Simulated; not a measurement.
## GeS₂ at a changed volume — field gradients at the nuclei

The cell is a structure deposited in the COD, relaxed with PBE at fixed cell and then changed (volume scaled by 1.02, ions relaxed).

```yaml
crystal:
  lattice:
    - [0.00000, 11.24398, 3.45272]
    - [5.86861, 0.00000, 3.45272]
    - [5.86861, 11.24398, 0.00000]
  atoms:
    - { symbol: Ge, position: [0.00488, 0.00488, 0.99512] }
    - { symbol: Ge, position: [0.25488, 0.25488, 0.24512] }
    - { symbol: Ge, position: [0.00290, 0.97330, 0.27403] }
    - { symbol: Ge, position: [0.97330, 0.00290, 0.74977] }
    - { symbol: Ge, position: [0.50023, 0.97597, 0.27670] }
    - { symbol: Ge, position: [0.97597, 0.50023, 0.24710] }
    - { symbol: S, position: [0.23204, 0.17615, 0.91801] }
    - { symbol: S, position: [0.17615, 0.23204, 0.67380] }
    - { symbol: S, position: [0.57620, 0.33199, 0.07385] }
    - { symbol: S, position: [0.33199, 0.57620, 0.01796] }
    - { symbol: S, position: [0.66111, 0.02329, 0.29991] }
    - { symbol: S, position: [0.02329, 0.66111, 0.01568] }
    - { symbol: S, position: [0.23432, 0.95009, 0.22671] }
    - { symbol: S, position: [0.95009, 0.23432, 0.58889] }
    - { symbol: S, position: [0.75469, 0.61563, 0.50180] }
    - { symbol: S, position: [0.61563, 0.75469, 0.12788] }
    - { symbol: S, position: [0.12212, 0.74820, 0.63437] }
    - { symbol: S, position: [0.74820, 0.12212, 0.49531] }
```

Sites (sets of like atoms) are named by element and the number of their first atom in this list.

Level of theory: DFT, PBE, plane waves and PAW, scalar-relativistic, 420 eV cutoff, Γ-centred 6×6×6 k-points, Fermi–Dirac smearing 0.02 eV.

Conventions: |V_zz| ≥ |V_yy| ≥ |V_xx|, η = (V_xx − V_yy)/V_zz, C_Q = eQV_zz/h. Directions are in the Cartesian axes of the cell vectors above, for the atom listed; none is given where the gradient is under 0.02 or η is above 0.95.

```tsv
site	first atom	first shell	V_zz (10²¹ V/m²)	η	direction of V_zz (x, y, z)
Ge1	1	4 S at 2.25 Å	-2.24	0.09	0.99 -0.15 0.00
Ge3	3	4 S at 2.23–2.25 Å	-1.39	0.34	-0.30 0.83 0.47
S7	7	2 Ge at 2.25 Å, angle 100°	-19.08	0.42	0.90 -0.41 0.13
S11	11	2 Ge at 2.23–2.25 Å, angle 101°	-20.2	0.44	0.37 -0.34 0.86
S15	15	2 Ge at 2.23–2.24 Å, angle 101°	-19.41	0.39	-0.19 0.98 -0.03
```

At S7, S11 and S15 V_zz stands upright on the plane of its two bonds (within 4°) in each case.

The database positions were far from equilibrium, so the relaxed structure may not be the compound's real one.

Time and hardware: the run behind this (18 atoms in its input) took 95 s of wall time on 4 threads of Intel Xeon Platinum 8488C (Sapphire Rapids), with a peak memory of 2.6 GiB. The command was `dft run input.yaml --threads 4 --pin off --max-ram 8192MiB --backend cpu --events-out ev --progress --plain --runs-dir out`. The host was shared, and the program was a development build.
